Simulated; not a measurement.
# AgI (wurtzite type): maximally localised Wannier functions

Aim: build maximally localised Wannier functions for AgI (wurtzite type) from several sets of trial orbitals, and check spreads and centres, and how well the models interpolate the bands. Plan: PBE, anion s p, 6×6×2; PBE, anion s p, 6×6×4; PBE, anion p, 6×6×2; PBE, metal d and anion p, 6×6×2; PBE, metal d, 6×6×2; r2SCAN, anion s p, 6×6×2; r2SCAN, metal d and anion p, 6×6×2; HSE06, anion s p, 6×6×2; HSE06, anion p, 6×6×2 (level, trial orbitals, Wannier mesh).

Program: an electronic-structure code. Level of theory: plane waves, PAW. These are calculated values, not measurements.

1 further run of the same task is left out (it didn't finish).

### 1 The structure to begin with

It takes space group P6_3mc (No. 186, hexagonal). Conventional cell: a = 4.651 Å, b = 4.651 Å, c = 7.599 Å, α = 90.00°, β = 90.00°, γ = 120.00°. Ag (site symmetry 3m) has 4 I at 2.85 Å as nearest neighbours. Around I (site symmetry 3m) lie 4 Ag at 2.85 Å.

As a file:

```xyz
4
Lattice="4.6509 0.0000 0.0000 -2.3254 4.0278 0.0000 0.0000 0.0000 7.5993" Properties=species:S:1:pos:R:3 pbc="T T T"
Ag    0.0000    2.6852    0.0000
Ag    2.3254    1.3426    3.7997
I     0.0000    2.6852    2.8497
I     2.3254    1.3426    6.6493
```

The cell was relaxed beforehand with r2SCAN; those runs aren't shown. No run includes spin-orbit coupling, which matters for I.

### 2 PBE, anion s p, 6×6×2

input.yaml

```yaml
crystal:
  lattice:
    - [4.6508717364, 0.0, 0.0]
    - [-2.3254358682, 4.0277730735, 0.0]
    - [0.0, 0.0, 7.5992966317]
  atoms:
    - { symbol: Ag, position: [0.3333333333, 0.6666666667, 4.8555e-06] }
    - { symbol: Ag, position: [0.6666666667, 0.3333333333, 0.5000048555] }
    - { symbol: I, position: [0.3333333333, 0.6666666667, 0.3749951445] }
    - { symbol: I, position: [0.6666666667, 0.3333333333, 0.8749951445] }
kpoints:
  mp_grid: { grid: [6, 6, 4] }
  band_path:
    path:
      - [[0.0, 0.0, 0.0], [0.5, -1.61796993498e-19, -4.821518789588e-19], [0.3333333333333, 0.3333333333333, -3.214345859702e-19], [0.0, 0.0, 0.0], [-1.188582332449e-35, 1.209370924396e-35, 0.5], [0.5, -1.166706076323e-19, 0.5], [0.3333333333333, 0.3333333333333, 0.5], [-1.188582332449e-35, 1.209370924396e-35, 0.5]]
      - [[0.5, -1.166706076323e-19, 0.5], [0.5, -1.61796993498e-19, -4.821518789588e-19]]
      - [[0.3333333333333, 0.3333333333333, 0.5], [0.3333333333333, 0.3333333333333, -3.214345859702e-19]]
    npoints: 10
hamiltonian:
  xc: pbe
scf:
  occupations: { method: fixed }
  n_extra_bands: 6
output:
  forces: false
  stress: false
  eigenvalues: true
  wannier:
    kmesh: [6, 6, 2]
    projections: [{ species: I, l: s, shell: 5 }, { species: I, l: p, shell: 5 }]
    minimise: true
    write_hr: true
    conv_tol: 1.0e-08
    max_iter: 3000
```

Run with:

```sh
$ dft run input.yaml --threads 4 --pin off --max-ram 3686MiB --backend cpu --events-out ev --progress --plain --runs-dir out
```

Log:

```text
Warning: RAYON_NUM_THREADS=4 ignored (pool sized by the plan → 4); use --threads N
scf.n_extra_bands = 6 over 36 filled bands (N_el = 72.0): the run solves 42 bands
Engine: dft, aarch64-unknown-linux-gnu
Pseudopotentials: kind: paw
Pseudopotential: Ag, paw, valence charge 19, recommended cutoff 420 eV (normal), Ag.paw
Pseudopotential: I, paw, valence charge 17, recommended cutoff 420 eV (normal), I.paw
Functional definition: PBE
  parameter kappa = 0.804
  parameter beta = 0.06672455060314922
  exchange = pbe_x(kappa = kappa, mu = beta*pi^2/3)
  correlation = pbe_c(beta = beta)
Crystal: 4 atoms, lattice volume = 142.355 Å³
Basis set: ecut = 420 eV, 2779 PW (Γ)
Bands: 42, of which v1, the nominal top of the filled ones, is band 36 counted from 1 (35 counted from 0)
Symmetry: 12 space group operations
Space group: P63mc (ITA 186), of the structure as read, at distance tolerance 5.2e-5 Å
k-points: 21 of 144 (time reversal used)
Non-local potential: Ag, projectors of the file, l = 0: 3, l = 1: 2, l = 2: 2, l = 3: 1
Non-local potential: I, projectors of the file, l = 0: 2, l = 1: 2, l = 2: 2, l = 3: 2
PAW form: soft (Blöchl's): semilocal exchange-correlation on the pseudo side does not see the compensation charge
PAW one-centre angular grid: Ag, 590 points (default); XC on 64 Gauss nodes
PAW one-centre angular grid: I, 590 points (default); XC on 64 Gauss nodes
Initial density: superposition of atomic densities (neutral atoms: chi_scale 0, normalization atom), corrected by the library's trained network
Initial wavefunctions: pseudopotential atomic-orbital guess
Functional: x = pbe(κ = 0.804, μ = 0.2195149727645171), c = pbe(β = 0.06672455060314922)
SCF iter   1: F=—  HF=-30208.003228 eV  |F-HF|=—  |Δ(HF+E_count)|=         —  Δρ=9.31e-4  dr2=2.25e-3  ethr=1.77e-3  ⟨swp⟩=5.2  Hψ=2960  notcnv=0  defer=81
preconditioner: auto → Resta (q_TF=auto, 2.435 Å⁻¹)  ε∞=5.4  [insulator: Δε(μ)=1.361 eV  Ē_g=8.893 eV  n_scr=34 (ndim 8)  ℏωp=18.7 eV  f_vac=0.231  ε∞_Penn≈5.4]
SCF iter   2: F=—  HF=-30208.004063 eV  |F-HF|=—  |Δ(HF+E_count)|=   8.35e-4  Δρ=6.15e-4  dr2=9.04e-4  ethr=3.12e-6  ⟨swp⟩=3.0  Hψ=1644  notcnv=0  defer=84
SCF iter   3: F=—  HF=-30208.004127 eV  |F-HF|=—  |Δ(HF+E_count)|=   6.40e-5  Δρ=4.31e-4  dr2=2.24e-4  ethr=1.26e-6  ⟨swp⟩=2.0  Hψ=1605  notcnv=0  defer=84
SCF iter   4: F=—  HF=-30208.004107 eV  |F-HF|=—  |Δ(HF+E_count)|=   1.94e-5  Δρ=1.25e-4  dr2=2.13e-5  ethr=3.11e-7  ⟨swp⟩=2.0  Hψ=1185  notcnv=0  defer=84
SCF iter   5: F=—  HF=-30208.004145 eV  |F-HF|=—  |Δ(HF+E_count)|=   3.77e-5  Δρ=4.68e-5  dr2=4.92e-6  ethr=2.96e-8  ⟨swp⟩=2.1  Hψ=1172  notcnv=0  defer=83
SCF iter   6: F=—  HF=-30208.004153 eV  |F-HF|=—  |Δ(HF+E_count)|=   8.33e-6  Δρ=1.28e-5  dr2=3.06e-7  ethr=6.83e-9  ⟨swp⟩=2.0  Hψ=1227  notcnv=0  defer=83
SCF iter   7: F=-30208.004154 eV  HF=-30208.004154 eV  |F-HF|=3.85e-8  |Δ(HF+E_count)|=   5.25e-7  Δρ=7.61e-6  dr2=9.36e-8  ethr=1.39e-10  ⟨swp⟩=11.6  Hψ=3662  notcnv=0
SCF 1 converged in 7 iterations: F = -30208.004154 eV  dr2 = 9.36e-8
NSCF: frozen V_eff on 93 k-points
NSCF: frozen V_eff on 17 k-points
the Wannier pass solved 17 of the 72 points of its mesh, and has the states at the others by symmetry: states obtained by the crystal's operations at points that were solved too leave a residual of 3.88e-13 eV (read by the count's bands and the next), within 6.67e-6 eV
SCF converged after 7 iterations
Free energy (F): -30208.004154 eV
Harris-Foulkes:  -30208.004154 eV  (|F-HF|=3.85e-8)
Internal energy: -30208.004154 eV  (E = F + TS)
E sigma→0 (E₀):  -30208.004154 eV
Fermi energy:    6.247782 eV
--- Per-component energies (eV) ---
  E_band       = -1588.870486
  E_kinetic    = 1433.089013
  E_local      = -11210.137960  (includes V_loc(G=0)·N_el)
  E_nonlocal   = -15.984251
  E_hartree    = 5295.798316
  E_xc         = -622.579877
  E_vxc        = -722.475795  (∫ρ·V_xc dr)
  E_paw        = -17442.238259  (= ΣΔE_a)
  E_vpaw       = -1664.988020  (= ΣTr[D̂ρ^β])
  E_aug_tail   = 0.000573  (compensation charges beyond the density's cutoff)
  E_ewald      = -7645.951709
  E_smearing   = -0.000000  (= −TS)
  E_closure    = -0.000000  (closes the sum)
  Σ components = -30208.004154   (vs F -30208.004154, Δ=0.00e0)
--- Band table (eV; the first three rows and the last of 21) ---
  k-point 0: bands = ["-84.1562", "-84.1562", "-47.6736", "-47.6735", "-47.6735", "-47.6735", "-47.6735", "-47.6735", "-38.4402", "-38.4400", "-38.4391", "-38.4391", "-38.4391", "-38.4391", "-38.4367", "-38.4367", "-38.4366", "-38.4366", "-6.3546", "-6.0913", "2.2717", "2.2735", "2.2735", "2.3529", "2.4071", "2.4071", "3.2998", "3.2998", "3.3856", "3.3856", "3.4743", "5.5834", "5.5834", "6.1868", "6.2478", "6.2478", "7.6148", "8.9022", "12.0711", "12.0711", "12.2350", "12.9516"]
  k-point 1: bands = ["-84.1562", "-84.1562", "-47.6736", "-47.6735", "-47.6735", "-47.6735", "-47.6735", "-47.6735", "-38.4402", "-38.4401", "-38.4391", "-38.4391", "-38.4391", "-38.4391", "-38.4367", "-38.4367", "-38.4366", "-38.4366", "-6.3175", "-6.1313", "2.2392", "2.2614", "2.2886", "2.2886", "2.3824", "2.3824", "3.3157", "3.3157", "3.3770", "3.3770", "3.8440", "5.5713", "5.6763", "5.6763", "6.1455", "6.1455", "8.2494", "8.9472", "11.8682", "12.1365", "12.1365", "12.7351"]
  k-point 2: bands = ["-84.1562", "-84.1562", "-47.6735", "-47.6735", "-47.6735", "-47.6735", "-47.6735", "-47.6735", "-38.4401", "-38.4401", "-38.4391", "-38.4391", "-38.4391", "-38.4391", "-38.4366", "-38.4366", "-38.4366", "-38.4366", "-6.2258", "-6.2258", "2.2016", "2.2016", "2.3308", "2.3308", "2.3308", "2.3308", "3.3500", "3.3500", "3.3500", "3.3500", "4.6449", "4.6449", "5.9063", "5.9063", "5.9063", "5.9063", "8.8919", "8.8919", "11.8977", "11.8977", "12.3693", "12.3693"]
  k-point 20: bands = ["-84.1562", "-84.1562", "-47.6736", "-47.6736", "-47.6736", "-47.6736", "-47.6735", "-47.6735", "-38.4401", "-38.4401", "-38.4393", "-38.4393", "-38.4391", "-38.4391", "-38.4366", "-38.4366", "-38.4366", "-38.4366", "-6.0263", "-6.0263", "2.2709", "2.2709", "2.4331", "2.4331", "2.6698", "2.6698", "3.2927", "3.2927", "3.5129", "3.5129", "3.6259", "3.6259", "4.4466", "4.4466", "5.1946", "5.1946", "10.1740", "10.1740", "11.9984", "11.9984", "12.1423", "12.1423"]
Wannier search: line search 1 of at most 3000: gauge-dependent spread (as the search counts it) 4.0699337 Å², largest recent change 5.4e-1 Å² and fall left 3.2e-1 Å² against conv_tol 1.0e-8 Å², 0 stops escaped
```

Wall time 13 s (4 threads of Arm Neoverse V1, shared host); peak memory 0.58 GiB.

wannier.win, as written (k points left out):

```
! dft wannier90 interface
! projections by site (counted from 0) and shell: 2 5S, 3 5S, 2 5P, 3 5P
! states of the run's bands (counted from 1): 19-20, combinations of 21-36
! their least projectability: 0.7729
num_bands = 8
num_wann  = 8
num_iter  = 2000
conv_tol = 1e-8
conv_window = 5
guiding_centres = true
shell_list = 2 1
write_hr = true

begin unit_cell_cart
Ang
  4.650871736419951  0.0  0.0
  -2.3254358682099756  4.027773073482722  0.0
  0.0  0.0  7.5992966317
end unit_cell_cart

begin atoms_frac
Ag  0.3333333333333333  0.6666666666666666  4.8555e-6
Ag  0.6666666666666666  0.3333333333333333  0.5000048555
I  0.3333333333333333  0.6666666666666666  0.3749951445
I  0.6666666666666666  0.3333333333333333  0.8749951445
end atoms_frac

mp_grid = 6 6 2
```

wannier.win names the bands that the functions span: 19-20, combinations of 21-36 (counted from 1; 36 are filled). Combinations are drawn from entangled bands, so such a model needn't follow any one band.

The head of wannier.spreads.toml:

```toml
omega_i_ang2 = 25.24968872670354
omega_d_ang2 = 0.018243619341590214
omega_od_ang2 = 1.2095267779727354
omega_total_ang2 = 26.477459124017866
least_projectability = 0.7728571702627687
b_vectors_match_mmn = true
n_iter = 25
converged = true
rejected_fitted_steps = 0
```

The functions (centres in Å, on-site energies from the top of the filled bands):

| n | x | y | z | spread (Å²) | on-site (eV) | nearest atoms | distance (Å) |
| --- | --- | --- | --- | --- | --- | --- | --- |
| 1 | 0.612 | 2.332 | 3.125 | 3.379 | -4.582 | I3 | 0.76 |
| 2 | 1.713 | 1.696 | 6.925 | 3.379 | -4.582 | I4 | 0.76 |
| 3 | 0.000 | 2.685 | 2.135 | 3.102 | -4.684 | I3 | 0.71 |
| 4 | -0.612 | 2.332 | 3.125 | 3.379 | -4.582 | I3 | 0.76 |
| 5 | 0.000 | 3.392 | 3.125 | 3.379 | -4.582 | I3 | 0.76 |
| 6 | 2.325 | 1.343 | 5.935 | 3.102 | -4.684 | I4 | 0.71 |
| 7 | 2.938 | 1.696 | 6.925 | 3.379 | -4.582 | I4 | 0.76 |
| 8 | 2.325 | 0.636 | 6.925 | 3.379 | -4.582 | I4 | 0.76 |

The largest hoppings ⟨m, 0|H|n, R⟩, one of each Hermitian pair (signs follow the phases of the functions):

| m | n | R | distance (Å) | t (eV) |
| --- | --- | --- | --- | --- |
| 1 | 3 | 0 0 0 | 1.22 | 2.576 |
| 6 | 7 | 0 0 0 | 1.22 | 2.576 |
| 3 | 4 | 0 0 0 | 1.22 | -2.576 |
| 3 | 5 | 0 0 0 | 1.22 | 2.576 |
| 6 | 8 | 0 0 0 | 1.22 | -2.576 |
| 2 | 6 | 0 0 0 | 1.22 | 2.576 |
| 7 | 8 | 0 0 0 | 1.22 | 2.573 |
| 2 | 7 | 0 0 0 | 1.22 | -2.573 |

Interpolated bands at the corners of the path, eV from the top of the filled bands:

| point | e1 | e2 | e3 | e4 | e5 | e6 | e7 | e8 |
| --- | --- | --- | --- | --- | --- | --- | --- | --- |
| Γ | -12.60 | -12.34 | -3.89 | -0.76 | -0.76 | -0.14 | -0.08 | -0.08 |
| M | -12.34 | -12.25 | -3.95 | -3.55 | -2.64 | -1.80 | -1.34 | -0.76 |
| K | -12.28 | -12.28 | -3.58 | -3.58 | -3.12 | -1.77 | -1.77 | -1.43 |
| Γ | -12.60 | -12.34 | -3.89 | -0.76 | -0.76 | -0.14 | -0.08 | -0.08 |
| A | -12.47 | -12.47 | -2.40 | -2.40 | -0.43 | -0.43 | -0.43 | -0.43 |
| L | -12.30 | -12.30 | -4.08 | -4.08 | -1.42 | -1.42 | -1.28 | -1.28 |
| H | -12.27 | -12.27 | -3.93 | -3.93 | -2.20 | -2.20 | -1.29 | -1.29 |
| A | -12.47 | -12.47 | -2.40 | -2.40 | -0.43 | -0.43 | -0.43 | -0.43 |
| L | -12.30 | -12.30 | -4.08 | -4.08 | -1.42 | -1.42 | -1.28 | -1.28 |
| M | -12.34 | -12.25 | -3.95 | -3.55 | -2.64 | -1.80 | -1.34 | -0.76 |
| H | -12.27 | -12.27 | -3.93 | -3.93 | -2.20 | -2.20 | -1.29 | -1.29 |
| K | -12.28 | -12.28 | -3.58 | -3.58 | -3.12 | -1.77 | -1.77 | -1.43 |

Along the path each interpolated band stays within 0.00, 0.00, 0.50, 0.50, 0.40, 0.40, 0.37, 0.30 eV of the nearest computed level, from the lowest band up.

### 3 PBE, anion s p, 6×6×4

input.yaml: that of step 2 with these lines changed.

```diff
@@ -28,3 +28,3 @@
   wannier:
-    kmesh: [6, 6, 2]
+    kmesh: [6, 6, 4]
     projections: [{ species: I, l: s, shell: 5 }, { species: I, l: p, shell: 5 }]
```

Run with:

```sh
$ dft run input.yaml --threads 4 --pin off --max-ram 3686MiB --backend cpu --events-out ev --progress --plain --runs-dir out
```

Log, cut to the lines that bear on the results:

```text
Warning: RAYON_NUM_THREADS=4 ignored (pool sized by the plan → 4); use --threads N
scf.n_extra_bands = 6 over 36 filled bands (N_el = 72.0): the run solves 42 bands
[...]
Pseudopotentials: kind: paw
Pseudopotential: Ag, paw, valence charge 19, recommended cutoff 420 eV (normal), Ag.paw
Pseudopotential: I, paw, valence charge 17, recommended cutoff 420 eV (normal), I.paw
Functional definition: PBE
[...]
Crystal: 4 atoms, lattice volume = 142.355 Å³
[...]
SCF converged after 7 iterations
Free energy (F): -30208.004154 eV
[...]
E sigma→0 (E₀):  -30208.004154 eV
Fermi energy:    6.247782 eV
[...]
--- Band table (eV; the first three rows and the last of 21) ---
[...]
Wannier search: line search 1 of at most 3000: gauge-dependent spread (as the search counts it) 4.0544586 Å², largest recent change 7.3e-1 Å² and fall left 3.1e-1 Å² against conv_tol 1.0e-8 Å², 0 stops escaped
```

Run time: 14 s. Hardware: 4 threads of Arm Neoverse V1, shared host; peak memory 0.58 GiB.

wannier.win names the bands that the functions span: 19-20, combinations of 21-36 (counted from 1; 36 are filled). Combinations are drawn from entangled bands, so such a model needn't follow any one band.

The head of wannier.spreads.toml:

```toml
omega_i_ang2 = 27.843341785050086
omega_d_ang2 = 0.022197934723490416
omega_od_ang2 = 1.1257429872558022
omega_total_ang2 = 28.991282707029377
least_projectability = 0.7654176143017554
b_vectors_match_mmn = true
n_iter = 26
converged = true
rejected_fitted_steps = 0
```

The functions (centres in Å, on-site energies from the top of the filled bands):

| n | x | y | z | spread (Å²) | on-site (eV) | nearest atoms | distance (Å) |
| --- | --- | --- | --- | --- | --- | --- | --- |
| 1 | -0.612 | 2.332 | 3.121 | 3.635 | -4.582 | I3 | 0.76 |
| 2 | 2.937 | 1.696 | 6.920 | 3.635 | -4.582 | I4 | 0.76 |
| 3 | 0.000 | 2.685 | 2.122 | 3.589 | -4.720 | I3 | 0.73 |
| 4 | 0.612 | 2.332 | 3.121 | 3.635 | -4.582 | I3 | 0.76 |
| 5 | 0.000 | 3.392 | 3.121 | 3.635 | -4.582 | I3 | 0.76 |
| 6 | 2.325 | 1.343 | 5.922 | 3.589 | -4.720 | I4 | 0.73 |
| 7 | 1.713 | 1.696 | 6.920 | 3.635 | -4.582 | I4 | 0.76 |
| 8 | 2.325 | 0.636 | 6.920 | 3.635 | -4.582 | I4 | 0.76 |

Along the path each interpolated band stays within 0.00, 0.00, 0.50, 0.50, 0.40, 0.41, 0.41, 0.30 eV of the nearest computed level, from the lowest band up.

(Continued in part 2 of 3.)
